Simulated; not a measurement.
Y3TaF2 under compression: one row to predict

The structure comes from a generated guess, relaxed at this level; another structure or a mixture of phases may lie lower.

All numbers below come from an electronic-structure code, DFT PBE, scalar-relativistic, plane waves, PAW. Cutoff 420 eV, Γ-centred 6×6×10 mesh (6-atom cell), Gaussian smearing of 0.10 eV, no spin polarisation.

```cif
data_structure
_symmetry_space_group_name_H-M 'P-62m'
_symmetry_Int_Tables_number 189
_cell_length_a 7.0297
_cell_length_b 7.0297
_cell_length_c 3.3988
_cell_angle_alpha 90.000
_cell_angle_beta 90.000
_cell_angle_gamma 120.000
_cell_volume 145.46
loop_
_atom_site_label
_atom_site_type_symbol
_atom_site_symmetry_multiplicity
_atom_site_Wyckoff_symbol
_atom_site_fract_x
_atom_site_fract_y
_atom_site_fract_z
_atom_site_occupancy
Y1 Y 3 f 0.36431 0.00000 0.00000 1
Ta1 Ta 1 b 0.00000 0.00000 0.50000 1
F1 F 2 c 0.33333 0.66667 0.00000 1
```

The cell was set to several volumes, with shape and atoms relaxed at each where symmetry leaves them free. Pressure is positive in compression, and energies count from the lowest row. No row has a gap on its mesh.

```tsv
row	V (Å³/atom)	P (GPa)	ΔE (meV/atom)
1	21.333	9.24	75.5
2	22.061	?	?
3	22.788	3.95	17.1
4	23.515	1.84	4.1
5	24.243	0.00	0.0
6	24.970	-1.60	3.6
7	25.697	-2.98	14.0
8	26.667	-4.56	36.7
```

**Question.** Find B = −V·ΔP/ΔV from rows 4 and 6 and from rows 1 and 3, and from the two its slope B′ and its value B0 at zero pressure.

**Answer.** Rows 4 and 6 give −(23.515 + 24.970)/2 × (-1.60 − (1.84))/(24.970 − 23.515) = 57.3 GPa at a mean pressure of 0.12 GPa. Rows 1 and 3 give −(21.333 + 22.788)/2 × (3.95 − (9.24))/(22.788 − 21.333) = 80.2 GPa at a mean pressure of 6.60 GPa. So B′ = (80.2 − 57.3)/(6.60 − (0.12)) = 3.53 and B0 = 57.3 − 3.53 × (0.12) = 56.9 GPa. A third-order Birch–Murnaghan fit to all the energies gives B0 = 56.6 GPa and B′ = 3.7.

**Question.** Estimate the pressure and energy of row 2.

**Answer.** From row 5, V0 = 24.243 × (1 + (0.00)/56.9) = 24.243 Å³/atom. Murnaghan's form P = (B0/B′)·[(V0/V)^B′ − 1] gives (56.9/3.53) × [(24.243/22.061)^3.53 − 1] = 6.37 GPa; the computed pressure is 6.39 GPa, so the estimate is off by -0.02 GPa. The work of compression from row 3, with the mean of the two pressures, gives ΔE = 17.1 + (6.37 + 3.95)/2 × (22.788 − 22.061)/160.2 × 1000 = 40.5 meV/atom (1 eV/Å³ = 160.2 GPa); the computed value is 40.3 meV/atom.

These runs have no spin–orbit coupling, which can matter for Ta. All volumes keep the k mesh of the relaxed cell. Symmetry constrained the relaxation, so the result can be a saddle point.

Wall time of the runs with 6 atoms in the input, where recorded: PBE cell relaxation (2 runs), 45 s to 2.4 min each; PBE fixed-volume relaxation (7 runs), 69 s to 2 min each. They ran on one thread of Intel Xeon Platinum 8375C (Ice Lake). Launch command: `dft run input.yaml --threads 1 --pin off --max-ram 2560MiB --backend cpu --events-out ev --progress --plain --runs-dir out`. Each time covers all that its run computed. The hosts were shared with other jobs. The program was a development build.
